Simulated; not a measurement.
Convex hull of Be–Ga

All numbers below come from DFT PBE, scalar-relativistic, plane waves, PAW. Settings: cutoff 420 eV, Γ-centred meshes spaced at most about 0.3 Å⁻¹, and about 0.25 Å⁻¹ or finer for metals (2π included), Gaussian smearing. No spin polarisation.

Energies over the elements count from the elements' standard structures at the same level, with no fitted energy shifts.

These are static total energies at zero pressure.

Database cells and invented structures were relaxed alike (other known phases may be missing); the table has the lowest at each composition. The lowest database cell of Ga (-0.001) lies slightly below the reference, and the hull starts from that value.

| phase | lowest structure | reached from | V (Å³/atom) | ΔE_f (eV/atom) | above hull (eV/atom) | gap on mesh (eV) |
| --- | --- | --- | --- | --- | --- | --- |
| Be3Ga | Pm-3n (No. 223) | A15 type (Pm-3n) | 10.5 | 0.286 | 0.286 | 0.00 |
| Be3Ga2 | Pm-3m (No. 221) | random cell | 15.7 | 0.820 | 0.821 | 0.00 |
| BeGa | Cmmm (No. 65) | a relaxed cell, shaken at random and relaxed again | 13.0 | 0.341 | 0.342 | 0.00 |
| BeGa2 | I4_1/amd (No. 141) | ThSi2 type (I4_1/amd) | 14.7 | 0.184 | 0.185 | 0.00 |

No compound lies below the elements; the nearest is BeGa2 at 0.184 eV/atom.

BeGa2 in this cell would release 185 meV/atom by parting into 33.3 % Be + 66.7 % Ga (shares of atoms). Be3Ga in this cell would release 286 meV/atom by parting into 75.0 % Be + 25.0 % Ga (shares of atoms). BeGa in this cell would release 0.34 eV/atom by parting into 50.0 % Be + 50.0 % Ga (shares of atoms). Some structure types and database cells were kept out of the candidates from the start, so a known form may be missing.
